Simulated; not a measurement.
input.yaml

```yaml
crystal:
  lattice:
    - [5.6071939249, 0.0, 0.0]
    - [-2.8035969624, 4.855972383, 0.0]
    - [0.0, 0.0, 3.3432742229]
  atoms:
    - { symbol: Sb, position: [0.0, 1.0, 0.0] }
    - { symbol: Sb, position: [0.3333333333, 0.6666666667, 0.5] }
    - { symbol: Sb, position: [0.6666666667, 0.3333333333, 0.5] }
hamiltonian:
  xc: revpbe
  pseudopotentials:
    kind: paw
    paw:
      Sb: "pseudopotentials/Sb.paw"
basis:
  ecutwfc: 420
  fft_grid_basis: typed
kpoints:
  mp_grid: { grid: [8, 8, 11], shift: [0, 0, 0] }
magnetization:
  spin_polarized: false
scf:
  occupations: { method: fermi_dirac, width: 0.1 }
  lower_state_search: "off"
output:
  stress: true
```

and its output:

```
Engine: dft, aarch64-unknown-linux-gnu
Pseudopotentials: kind: paw
Pseudopotential: Sb, paw, valence charge 15, recommended cutoff 420 eV (normal) 
Functional definition: revPBE
  parameter kappa = 1.245
  parameter beta = 0.06672455060314922
  exchange = pbe_x(kappa = kappa, mu = beta*pi^2/3)
  correlation = pbe_c(beta = beta)
Crystal: 3 atoms, lattice volume = 91.032 Å³
Basis set: ecut = 420 eV, 1811 PW (Γ)
Bands: 27, of which v1, the nominal top of the filled ones, is band 23 counted from 1 (22 counted from 0)
Symmetry: 24 space group operations
Space group: P6/mmm (ITA 191), of the structure as read, at distance tolerance 4.5e-5 Å
k-points: 60 of 704
Non-local potential: Sb, projectors of the file, l = 0: 2, l = 1: 2, l = 2: 2, l = 3: 2
PAW form: soft (Blöchl's): semilocal exchange-correlation on the pseudo side does not see the compensation charge
PAW frozen core: Sb, regenerated for the run's functional, and the local potential with it (the file was generated under x = pbe(κ = 0.804, μ = 0.2195149727645171), c = pbe(β = 0.06672455060314922))
PAW one-centre angular grid: Sb, 590 points (default); XC on 64 Gauss nodes
Initial density: superposition of atomic densities (neutral atoms: chi_scale 0, normalization atom), corrected by the library's trained network
Initial wavefunctions: pseudopotential atomic-orbital guess
Functional: x = revpbe(κ = 1.245, μ = 0.2195149727645171), c = pbe(β = 0.06672455060314922)
SCF iter   1: F=—  HF=-19471.183871 eV  |F-HF|=—  |Δ(HF+E_count)|=         —  Δρ=2.69e-3  dr2=1.01e-2  ethr=1.77e-3  ⟨swp⟩=6.2  Hψ=6901  notcnv=0
SCF iter   2: F=—  HF=-19471.180714 eV  |F-HF|=—  |Δ(HF+E_count)|=   3.16e-3  Δρ=1.25e-3  dr2=2.95e-3  ethr=2.24e-5  ⟨swp⟩=2.9  Hψ=3502  notcnv=0
SCF iter   3: F=—  HF=-19471.180532 eV  |F-HF|=—  |Δ(HF+E_count)|=   1.82e-4  Δρ=3.76e-4  dr2=1.48e-4  ethr=6.56e-6  ⟨swp⟩=1.9  Hψ=1732  notcnv=0
SCF iter   4: F=—  HF=-19471.180540 eV  |F-HF|=—  |Δ(HF+E_count)|=   7.81e-6  Δρ=1.09e-4  dr2=1.04e-5  ethr=3.29e-7  ⟨swp⟩=2.4  Hψ=2441  notcnv=0
SCF iter   5: F=—  HF=-19471.180541 eV  |F-HF|=—  |Δ(HF+E_count)|=   8.27e-7  Δρ=3.20e-5  dr2=1.16e-6  ethr=2.32e-8  ⟨swp⟩=2.4  Hψ=2487  notcnv=0
SCF iter   6: F=-19471.180541 eV  HF=-19471.180541 eV  |F-HF|=5.10e-8  |Δ(HF+E_count)|=   1.58e-7  Δρ=9.59e-6  dr2=7.72e-8  ethr=2.22e-10  ⟨swp⟩=3.1  Hψ=6974  notcnv=0
SCF 1 converged in 6 iterations: F = -19471.180541 eV  dr2 = 7.72e-8
SCF converged after 6 iterations
Free energy (F): -19471.180541 eV
Harris-Foulkes:  -19471.180541 eV  (|F-HF|=5.10e-8)
Internal energy: -19471.110213 eV  (E = F + TS)
E sigma→0 (E₀):  -19471.145377 eV
Entropy (-TS):   -0.070328 eV (-23.443 meV/atom)
Fermi energy:    9.824161 eV
--- Per-component energies (eV) ---
  E_band       = -508.134772
  E_kinetic    = 613.869214
  E_local      = -4595.814326  (includes V_loc(G=0)·N_el)
  E_nonlocal   = 1082.537914
  E_hartree    = 2076.667939
  E_xc         = -413.164791
  E_vxc        = -284.820575  (∫ρ·V_xc dr)
  E_paw        = -13741.773729  (= ΣΔE_a)
  E_vpaw       = -1477.264676  (= ΣTr[D̂ρ^β])
  E_aug_tail   = -0.000004  (compensation charges beyond the density's cutoff)
  E_ewald      = -4493.411695
  E_core_change = -0.020735  (= ΣΔE_core)
  E_smearing   = -0.070328  (= −TS)
  E_closure    = 0.000000  (closes the sum)
  Σ components = -19471.180541   (vs F -19471.180541, Δ=0.00e0)
--- Stress (GPa, compression-positive) ---
       -3.355136      -0.000000       0.000000
        0.000000      -3.355136       0.000000
        0.000000       0.000000      -4.463588
  P = ⅓ Tr σ = -3.7246 GPa (-37.246 kbar)
```

Time and hardware: the revPBE equation of state behind this (3 atoms in its input) took 3.5 s of wall time on 2 threads of Arm Neoverse V1. The host was shared, so the time is rough. The program was a development build.
